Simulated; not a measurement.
**What a trial cell of Ba₃Si relaxes into**

Level of theory: DFT PBE, scalar-relativistic, plane waves, PAW.

Ba₃Si was placed on the A15 structure type (Pm-3n, No. 223), with Ba in place of Cr, at a guessed volume.

Input of the last, converged step (default PAW datasets):

```yaml
crystal:
  lattice:
    - [6.7652319772, 0.0, 0.0]
    - [0.0, 6.7652319772, 0.0]
    - [0.0, 0.0, 6.7652319772]
  atoms:
    - { symbol: Ba, position: [0.0, 0.5, 0.25] }
    - { symbol: Ba, position: [0.0, 0.5, 0.75] }
    - { symbol: Ba, position: [0.25, 0.0, 0.5] }
    - { symbol: Ba, position: [0.75, 0.0, 0.5] }
    - { symbol: Ba, position: [0.5, 0.75, 0.0] }
    - { symbol: Ba, position: [0.5, 0.25, 0.0] }
    - { symbol: Si, position: [0.0, 0.0, 0.0] }
    - { symbol: Si, position: [0.5, 0.5, 0.5] }
basis:
  ecutwfc: 420
kpoints:
  mp_grid: { grid: [6, 6, 6] }
hamiltonian:
  xc: pbe
scf:
  occupations: { method: gaussian, width: 0.1 }
output:
  forces: true
  stress: true
  eigenvalues: true
  write_density: true
  write_potential: true
  elf: true
  volumetric_format: npy
relax:
  adjacent_minimum: "off"
  f_tol: 0.01
  max_steps: 80
  cell: { stress_tol: 0.05 }
```

Launched as:

```bash
dft run input.yaml --threads 1 --pin off --max-ram 2560MiB --backend cpu --events-out ev --progress --plain --runs-dir out
```

It took 57 s on 1 thread of Arm Neoverse V1, on a shared host, peak memory 0.58 GiB.

The program printed at the end:

```
SCF converged after 8 iterations
Free energy (F): -36968.270101 eV
Harris-Foulkes:  -36968.270101 eV  (|F-HF|=2.18e-11)
Internal energy: -36968.225641 eV  (E = F + TS)
E sigma→0 (E₀):  -36968.247871 eV
Entropy (-TS):   -0.044460 eV (-5.558 meV/atom)
Fermi energy:    8.505816 eV
--- Per-component energies (eV) ---
  E_band       = -304.523988
  E_kinetic    = 1088.613563
  E_local      = -1818.009574  (includes V_loc(G=0)·N_el)
  E_nonlocal   = 394.529996
  E_hartree    = 577.055707
  E_xc         = -1116.177987
  E_vxc        = -904.651002  (∫ρ·V_xc dr)
  E_paw        = -32380.306082  (= ΣΔE_a)
  E_vpaw       = -219.118486  (= ΣTr[D̂ρ^β])
  E_aug_tail   = 0.000002  (compensation charges beyond the density's cutoff)
  E_ewald      = -3713.931267
  E_smearing   = -0.044460  (= −TS)
  E_closure    = 0.000000  (closes the sum)
  Σ components = -36968.270101   (vs F -36968.270101, Δ=0.00e0)
--- Forces (eV/Å), atoms counted from 1 ---
  atom   1  Ba     0.00000000     0.00000000     0.00000000
  atom   2  Ba     0.00000000     0.00000000     0.00000000
  atom   3  Ba     0.00000000     0.00000000     0.00000000
  atom   4  Ba     0.00000000     0.00000000     0.00000000
  atom   5  Ba     0.00000000     0.00000000     0.00000000
  atom   6  Ba     0.00000000     0.00000000     0.00000000
  atom   7  Si     0.00000000     0.00000000     0.00000000
  atom   8  Si     0.00000000     0.00000000     0.00000000
  max |Σ_I F_I| component: 3.76e-18 eV/Å
--- Stress (GPa, compression-positive) ---
        0.026311       0.000000       0.000000
        0.000000       0.026311       0.000000
        0.000000       0.000000       0.026311
  P = ⅓ Tr σ = 0.0263 GPa (0.263 kbar)
--- Relaxed structure (1 steps of the walk, 1 accepted, 1 SCFs on fresh bases) ---
  F+E_penalty+E_count = -36968.27010100 eV   max|allowed force component| = 1.821e-17 eV/Å   (the final SCF, on the basis selected at the relaxed cell)
  cell:  # Å, volume = 309.6336 Å³
    - [6.765232, 0.0, 0.0]
    - [0.0, 6.765232, 0.0]
    - [0.0, 0.0, 6.765232]
  atoms:
    - { symbol: Ba, position: [0.0, 0.500000, 0.250000] }
    - { symbol: Ba, position: [0.0, 0.500000, 0.750000] }
    - { symbol: Ba, position: [0.250000, 0.0, 0.500000] }
    - { symbol: Ba, position: [0.750000, 0.0, 0.500000] }
    - { symbol: Ba, position: [0.500000, 0.750000, 0.0] }
    - { symbol: Ba, position: [0.500000, 0.250000, 0.0] }
    - { symbol: Si, position: [0.0, 0.0, 0.0] }
    - { symbol: Si, position: [0.500000, 0.500000, 0.500000] }
```

Absolute energies hang on the potentials; compare differences alone.

The result has space group Pm-3n (No. 223). Ba has 2 Ba at 3.38 Å, 4 Si at 3.78 Å and 8 Ba at 4.14 Å; around Si lie 12 Ba at 3.78 Å.

Against the elements it lies at 0.08 eV/atom. The zero of energy is the elements' standard structures at the same level; no fitted shifts are applied.

The k mesh leaves about 4 meV/atom of noise in metals.

Symmetry constrained the relaxation, so the result can be a saddle point.